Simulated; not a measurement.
CsCdF3 (cubic perovskite) at its r2SCAN geometry, run at 4 levels of theory. No spin polarisation and no zero-point or thermal motion; the cell was built from a prototype and may be hypothetical.

The LDA input:
```yaml
crystal:
  lattice:
    - [4.4763592038, 0.0, 0.0]
    - [0.0, 4.4763592038, 0.0]
    - [0.0, 0.0, 4.4763592038]
  atoms:
    - { symbol: Cs, position: [0.0, 0.0, 0.0] }
    - { symbol: Cd, position: [0.5, 0.5, 0.5] }
    - { symbol: F, position: [0.5, 0.5, 0.0] }
    - { symbol: F, position: [0.5, 0.0, 0.5] }
    - { symbol: F, position: [0.0, 0.5, 0.5] }
kpoints:
  mp_grid: { grid: [6, 6, 6] }
  band_path:
    path: [[0.0, 0.0, 0.0], [0.0, 0.5, 0.0], [0.5, 0.5, 0.0], [0.5, 0.5, 0.5]]
    npoints: 1
hamiltonian:
  xc: lda
scf:
  occupations: { method: fixed }
  n_extra_bands: 5
output:
  forces: true
  stress: true
  eigenvalues: true
```

Main results, then, where recorded, the levels near the gap in eV from the Fermi energy (columns number the bands from 0), one row a point of the path (Γ, X, M, R):
```
Crystal: 5 atoms, lattice volume = 89.696 Å³
Symmetry: 48 space group operations
Space group: Pm-3m (ITA 221)
```
```
Basis set: ecut = 420 eV, 1743 PW (Γ)
Bands: 30, of which v1, the nominal top of the filled ones, is band 25 counted from 1 (24 counted from 0)
k-points: 20 of 216
Free energy (F): -16007.950347 eV
Fermi energy:    4.503300 eV
--- Stress (GPa, compression-positive) ---
       -4.203970       0.000000       0.000000
        0.000000      -4.203970       0.000000
        0.000000       0.000000      -4.203970
  P = ⅓ Tr σ = -4.2040 GPa (-42.040 kbar)
```
```tsv
band_22	band_23	band_24	band_25	band_26	band_27
-1.135	-1.135	-1.135	3.079	7.354	7.354
-1.530	-1.167	-1.167	5.557	7.316	8.217
-1.280	-1.112	-0.002	6.306	8.873	9.435
-1.021	0.000	0.000	6.996	6.996	6.996
```

The LDA gap is indirect, 3.08 eV (R to Γ), below the direct gap of 4.21 eV at Γ.

Question: In the first input these blocks are replaced (the band path and keys that only write files left aside):
```yaml
hamiltonian:
  xc: r2scan
```
What comes out?

Answer:
```
Basis set: ecut = 500 eV, 2301 PW (Γ)
Bands: 30, of which v1, the nominal top of the filled ones, is band 25 counted from 1 (24 counted from 0)
k-points: 20 of 216
Free energy (F): -16388.319714 eV
Fermi energy:    4.458388 eV
--- Stress (GPa, compression-positive) ---
       -0.001235       0.000000       0.000000
        0.000000      -0.001235       0.000000
        0.000000       0.000000      -0.001235
  P = ⅓ Tr σ = -0.0012 GPa (-0.012 kbar)
```
```tsv
band_22	band_23	band_24	band_25	band_26	band_27
-1.211	-1.211	-1.211	4.148	8.077	8.077
-1.503	-1.251	-1.251	6.550	8.283	8.917
-1.361	-1.192	-0.002	7.215	9.647	10.584
-1.117	0.000	0.000	7.914	7.914	7.914
```
The r2SCAN gap is indirect, 4.15 eV (R to Γ), below the direct gap of 5.36 eV at Γ. The mean stress is close to zero (0.00 GPa).

DDH-PBE0. Against the first input these blocks differ (the band path and keys that only write files left aside):
```yaml
crystal:
  host: atoms
kpoints:
  mp_grid: { grid: [4, 4, 4] }
hamiltonian:
  xc:
    exchange: pbe
    correlation: pbe
    exx: { coeff: inverse_dielectric }
```

```
ε∞ on k-mesh 4×4×4 of a primitive cell: xx 2.6561, yy 2.6561, zz 2.6561; 3/Tr ε∞, of that cell with its empty space = 0.37649345509467425
Basis set: ecut = 420 eV, 1743 PW (Γ)
Bands: 30, of which v1, the nominal top of the filled ones, is band 25 counted from 1 (24 counted from 0)
k-points: 10 of 64
hybrid outer 1: dexx = +7.551e-2 eV, tail = 3.01e-4 eV
hybrid outer 2: dexx = +1.145e-5 eV, tail = 4.85e-7 eV, Δε = 9.16e-3 eV
hybrid outer 3: dexx = +1.421e-8 eV, tail = 1.67e-8 eV, Δε = 4.27e-4 eV, ΔF = 2.44e-28 eV/Å
Free energy (F): -16364.705779 eV
Fermi energy:    2.163251 eV
--- Stress (GPa, compression-positive) ---
        0.143469       0.000000       0.000000
        0.000000       0.143469       0.000000
        0.000000       0.000000       0.143469
  P = ⅓ Tr σ = 0.1435 GPa (1.435 kbar)
```
```tsv
band_22	band_23	band_24	band_25	band_26	band_27
-1.348	-1.348	-1.348	7.631	11.415	11.415
-1.553	-1.472	-1.472	10.234	11.607	12.304
-1.524	-1.462	-0.002	10.852	13.058	14.076
-1.235	0.000	0.000	11.266	11.266	11.266
```

With DDH-PBE0 the valence top lies at R and the conduction bottom at Γ, 7.63 eV higher; the smallest vertical gap, at Γ, is 8.98 eV. The mean stress, +0.1 GPa, is small, and the program warns that its thresholds are loose for a hybrid's stress.

PBE0. Against the first input these blocks differ (the band path and keys that only write files left aside):
```yaml
kpoints:
  mp_grid: { grid: [4, 4, 4] }
hamiltonian:
  xc: pbe0
```

```
Basis set: ecut = 420 eV, 1743 PW (Γ)
Bands: 30, of which v1, the nominal top of the filled ones, is band 25 counted from 1 (24 counted from 0)
k-points: 10 of 64
hybrid outer 1: dexx = +2.370e-2 eV, tail = 5.83e-5 eV
hybrid outer 2: dexx = +9.860e-7 eV, tail = 6.62e-8 eV, Δε = 3.58e-3 eV
Free energy (F): -16361.086277 eV
Fermi energy:    3.124377 eV
--- Stress (GPa, compression-positive) ---
        1.083002       0.000000       0.000000
        0.000000       1.083002       0.000000
        0.000000       0.000000       1.083002
  P = ⅓ Tr σ = 1.0830 GPa (10.830 kbar)
```
```tsv
band_22	band_23	band_24	band_25	band_26	band_27
-1.294	-1.294	-1.294	6.161	10.084	10.084
-1.562	-1.388	-1.388	8.706	10.228	10.957
-1.464	-1.353	-0.002	9.375	11.684	12.592
-1.195	0.000	0.000	9.878	9.878	9.878
```

PBE0 gives an indirect gap of 6.16 eV, from R to Γ; the least direct gap is 7.45 eV at Γ. At this geometry PBE0 finds +1.1 GPa, compression counted positive: its own equilibrium volume is larger. The stress of a hybrid is loosely converged here.

The hybrids run on coarser meshes, which limits their stresses and small splittings of levels.

Totals of different functionals can't be compared.

The runs are scalar-relativistic, without spin-orbit coupling.

The meshes of the hybrids are coarse, so their gaps aren't converged to the digits shown.

Run times: 8 timed runs behind this (inputs of 5 atoms) needed 1.8 to 65 s of wall time each (median 11 s), on 4 threads of Intel Xeon at 2.7 GHz. For example: LDA single point, 1.8 s; PBE band structure, 2.7 s; r2SCAN single point, 4.1 s; r2SCAN relaxation, 12 s; PBE relaxation, 20 s; PBE0 single point, 57 s. Launch command: `dft run input.yaml --threads 4 --pin off --max-ram 7372MiB --backend cpu --events-out ev --progress --plain --runs-dir out`. The times give a sense of scale, and aren't a controlled comparison. The machines were shared with other jobs. The program was a development build.
